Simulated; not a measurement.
**Ru2Pt: which arrangement of Ru and Pt?**

These are results of an electronic-structure code, DFT PBE, scalar-relativistic, plane waves, PAW, not measurements. All cells share a 420 eV cutoff and Γ-centred k meshes spaced about 0.3 Å⁻¹ or finer (0.25 for metals, 2π included). No spin polarisation.

Temperature and zero-point effects are left out. Each row is a relaxed arrangement of Ru and Pt on shared sites of the fcc type. The column n gives the unlike atoms among the 12 nearest shared sites, averaged over those sites; energies count from the lowest row.

```json
{"row": "1", "space group": "P-3m1 (No. 164)", "source": "invented", "atoms": "3", "n (of 12)": "4.00", "V (Å³/atom)": "14.44", "gap on mesh (eV)": "0", "ΔE (meV/atom)": "36.1"}
{"row": "2", "space group": "I4/mmm (No. 139)", "source": "invented", "atoms": "3", "n (of 12)": "5.33", "V (Å³/atom)": "14.40", "gap on mesh (eV)": "0", "ΔE (meV/atom)": "0.0"}
{"row": "3", "space group": "Immm (No. 71)", "source": "invented", "atoms": "3", "n (of 12)": "6.67", "V (Å³/atom)": "14.39", "gap on mesh (eV)": "0", "ΔE (meV/atom)": "?"}
```

The cell of row 3:

```
Ru Pt
1.0
    -1.36366    1.91199    4.13820
     1.36366   -1.91199    4.13820
     1.36366    1.91199   -4.13820
Ru Pt
2 1
Cartesian
  0.0000 0.0000 5.5933
  0.0000 0.0000 2.6831
  0.0000 0.0000 0.0000
```

Question: Estimate the missing energy, and say where the row ranks.

Answer: 23.5 meV/atom, above row 2 and below row 1. The count n alone doesn't order these rows. Row 3: Ru is surrounded by 6 Ru at 2.65–2.73 Å, 5 Pt at 2.68–2.76 Å and 1 Ru at 2.91 Å; around Pt lie 10 Ru at 2.68–2.76 Å and 2 Pt at 2.73 Å.

For metals, differences of a few meV/atom aren't resolved. These runs have no spin–orbit coupling, which can matter for Pt. The best arrangement computed on the hcp type lies 36 meV/atom higher than the lowest row. Only small cells were tried; in real samples the shared sites are often disordered. Some structure types and database cells were kept out of the candidates from the start, so a known form may be missing.

Wall time of the runs, where recorded: PBE cell relaxation (10 runs, 3 to 6 atoms), 3 to 73 s each on one thread; PBE phonon run, 4 min on 3 threads. They ran on AMD EPYC 9R45 (Zen 5). Launch command of the longest: `dft run input.yaml --threads 3 --pin off --max-ram 7680MiB --backend cpu --events-out ev --progress --plain --runs-dir out`. Each time covers all that its run computed. The hosts were shared, so the times are rough. The program was a development build.
